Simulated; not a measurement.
MoS₂ as a single layer and stacked, in a plane-wave code: the sheet was relaxed with r2SCAN, the bulk with r2SCAN+rVV10. Calculated for a static, non-magnetic cell.

- 2H monolayer: in-plane lattice: a = 3.184 Å, b = 3.184 Å, γ = 120.0°; thickness between the outer nuclei 3.10 Å. Mo is surrounded by 6 S at 2.41 Å; S is surrounded by 3 Mo at 2.41 Å.
- 2H-MoS2 type: it is hexagonal, P6_3/mmc (No. 194); a = 3.173 Å, c = 12.436 Å in the conventional setting, 18.07 Å³ an atom. Mo is surrounded by 6 S at 2.40 Å; S is surrounded by 3 Mo at 2.40 Å.

Bulk gaps (eV; d direct, i indirect): 2H-MoS2 type: r2SCAN 1.03 i (Γ → K–Γ (0.47)), HSE06 1.48 i (Γ → K), PBE0 2.13 i (Γ → K).

(1) What happens to the gap in the single layer?

(2) How does the in-plane lattice length compare?

Answers

(1) r2SCAN 1.67 i (Γ → K), HSE06 2.11 i (Γ → K), PBE0 2.78 d (K) eV. With r2SCAN that is +0.64 eV against 2H-MoS2 type. With HSE06 that is +0.63 eV against 2H-MoS2 type. With PBE0 that is +0.65 eV against 2H-MoS2 type.

(2) 3.184 Å in the sheet, 3.173 Å in 2H-MoS2 type (the functionals differ).

Spin-orbit coupling is left out.

Where an edge lies off the special points, it is a point of the mesh or the k point where a search put PBE's edge or least direct gap, reused for the other functionals, whose own edges may lie a little apart.

The meshes of the hybrids are coarse, so their gaps aren't converged to the digits shown.

Run times: 13 timed runs behind this (inputs of 3 to 6 atoms) took 4.1 to 73 s of wall time each (median 21 s), on 2 to 4 threads of AMD EPYC 7R13 (Zen 3) or Arm Neoverse V1, plus one NVIDIA H100 GPU for 4 of the runs. The hosts were shared, and the program was a development build.
